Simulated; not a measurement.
# FeAgRu2, a cell with a point defect

```xyz
4
Lattice="0.0422 3.0017 3.0029 3.0308 -0.0030 3.0481 3.0110 3.0271 0.0168" Properties=species:S:1:pos:R:3 pbc="T T T"
Fe    0.1253    2.9972    2.9867
Ag    2.9022    3.1535    3.0322
Ru    1.6732    1.4494    1.3731
Ru    4.6463    4.6797    4.6428
```

Method: PBE, no spin polarisation; PAW, plane waves to 420 eV, 5×5×5 (shifted by 0.5, 0, 0.5 steps) mesh, fermi-dirac occupations (width 0.1 eV), atoms fixed.

- Forces: The largest is on Ag2: 7.36 eV/Å, components (5.35, -4.01, -3.07). It makes 164° with the line to a nearest neighbour, Ru3 at 2.21 Å, pointing away from it.
- Formation energy: 1.13 eV an atom against the elements' usual phases (free molecules for gases, crystals otherwise, with no correction for O₂ or N₂), so at this geometry it isn't bound against them. Relaxing would lower it.
- Charges: Bader charges in e: Fe +0.29, Ag -0.10, Ru -0.09. In the mean Fe gives up most and Ag takes most.
- Electronic structure: It is a metal, with about 9.4 states/eV a cell as the mean within 0.25 eV of the Fermi level, mostly Fe d (49 %) and Ru d (43 %).
- Stress: The pressure is 18.8 GPa (compression positive), so with the atoms held at these fractions the cell would first expand; the forces are large, so a full relaxation may end otherwise. The principal stresses 1.8, 11.3, 43.4 GPa differ, so its shape would change too.
- Contacts: Ag–Ru at 2.21 Å: least valence density 0.86 e/Å³ and ELF 0.24 there. Fe–Ru at 2.47 Å: least valence density 0.47 e/Å³ and ELF 0.33 there. Fe–Ag at 2.78 Å: least valence density 0.27 e/Å³ and ELF 0.21 there. Both are smooth PAW fields, read partly inside the augmentation spheres.

Origin: a cell with a point defect, so it need not be a known compound. Caveats: no spin polarisation, so a magnetic state may lie lower; the k mesh is coarse if the cell is a metal; atoms or cell far from equilibrium.

Run time: the run behind this (4 atoms in its input) needed 52 s on 2 threads (processor not recorded). The program was a development build.
